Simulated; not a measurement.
The guess for SiMo5 was proposed by analogy with related compounds (Cmmm, No. 65). Its size is a guess.

```
Si Mo
1.0
     1.61000   -2.27500    0.00000
     1.61000    2.27500    0.00000
     0.00000    0.00000   13.66000
Si Mo
1 5
Direct
  0.00000 0.00000 0.00000
  0.00000 0.00000 0.66667
  0.50000 0.50000 0.83333
  0.50000 0.50000 0.50000
  0.50000 0.50000 0.16667
  0.00000 0.00000 0.33333
```

All numbers below come from DFT PBE, scalar-relativistic, plane waves, PAW. Cutoff 420 eV, Gaussian smearing, Γ-centred meshes. Cell and atoms relax first on a coarse mesh, the cell is then made exact in the group found at 0.06 to 0.08 Å, and last on a converged mesh; the steps can't lower the symmetry of their start. No spin polarisation.

A guess keeps its type if space group and coordination stay and the shape of the cell changes little (axis ratios within about 15 %, angles within 6°); the volume may change.

Question: Will the relaxed cell still be of the starting type?

Answer: It keeps its type. The symmetry stays Cmmm (No. 65). The volume per atom shrinks by 8.0 %, from 16.7 to 15.3 Å³. The shortest distance goes from 2.79 Å (Si–Mo, Mo–Mo and Si–Si) to 2.56 Å (Si–Mo). Counting neighbours within 15 % of an atom's shortest distance, the start has Mo 8, Si 8 and the end Mo 8, Si 8.

The last run used a 12×12×4 mesh (in the run's order of axes) for its 6-atom cell and Gaussian smearing of 0.10 eV. A structure relaxed within its symmetry needn't be a true minimum. Another cell of the same search, in P-3m1, lies 67 meV/atom lower, so this cell isn't the stable form at this level.

Wall time of the runs with 6 atoms in the input, where recorded: PBE single point, 25 s; PBE cell relaxation (3 runs), 34 s to 2.5 min each. They ran on one thread of Intel Xeon at 2.7 GHz. Launch command: `dft run input.yaml --threads 1 --pin off --max-ram 2560MiB --backend cpu --events-out ev --progress --plain --runs-dir out`. This isn't a like-for-like benchmark. The hosts were shared, and the program was a development build.
